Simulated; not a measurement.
Theory: DFT PBE, scalar-relativistic, plane waves, PAW. Settings: cutoff 420 eV, Γ-centred meshes spaced at most about 0.3 Å⁻¹, and about 0.25 Å⁻¹ or finer for metals (2π included), Gaussian smearing. No spin polarisation.

These are static total energies at zero pressure.

Two forms of Al₄Ga₃ were relaxed alike.

A.

```
Al Ga
1.0
     2.93906    0.00000    0.00000
    -1.46953    2.54530    0.00000
     0.00000    0.00000   16.23173
Al Ga
4 3
Direct
  0.33333 0.66667 0.35719
  0.66667 0.33333 0.64281
  0.66667 0.33333 0.93049
  0.33333 0.66667 0.06951
  0.00000 0.00000 0.21292
  0.00000 0.00000 0.78708
  0.00000 0.00000 0.50000
```

B.

```
Al Ga
1.0
     5.80736    0.00000    0.00000
     0.00000    5.80736    0.00000
     0.00000    0.00000    3.83190
Al Ga
4 3
Direct
  0.23885 0.23885 0.50000
  0.76115 0.76115 0.50000
  0.76115 0.23885 0.50000
  0.23885 0.76115 0.50000
  0.00000 0.50000 0.00000
  0.50000 0.00000 0.00000
  0.50000 0.50000 0.00000
```

Problem. Which form is favoured at zero pressure, and by what margin per atom?

Solution. A is lower, by 57 meV/atom. A has space group P-3m1 (No. 164), 17.3 Å³/atom and no gap on its mesh; B has space group P4/mmm (No. 123), 18.5 Å³/atom and no gap. Counting all near atoms (those within 1.25 times the shortest distance at each site; a slash parts the counts of unlike sites), A has Al 12, Ga 12 and B has Al 10, Ga 10/12. The denser one is the lower, and pressure would at first widen the difference. Even the lower one lies +0.04 eV/atom against the reference forms of the elements (uncorrected), so neither is stable at this level. In A, Al on its first site has 6 Ga at 2.87–2.89 Å and 6 Al at 2.94 Å; Al on its second site is surrounded by 9 Al at 2.82–2.94 Å and 3 Ga at 2.88 Å; around Ga on a site of symmetry 3m lie 6 Al at 2.88–2.89 Å and 6 Ga at 2.94 Å; 1 more site not described. In B, around Al lie 2 Al at 2.77 Å, 6 Ga at 2.81–2.88 Å and 2 Al at 3.03 Å; Ga on a site of symmetry mmm is surrounded by 8 Al at 2.81 Å and 2 Ga at 2.90 Å; around Ga on a site of symmetry 4/mmm lie 8 Al at 2.88 Å and 4 Ga at 2.90 Å. Both come from invented guesses. The lowest form computed isn't among them: it has Al and Ga ordered on fcc sites, space group R-3m (No. 166), 17.5 Å³/atom and lies 15 meV/atom below the best shown.

Cells relaxed within their symmetry can be saddle points. Some types were kept out of the candidates beforehand, so the set may lack a known form.
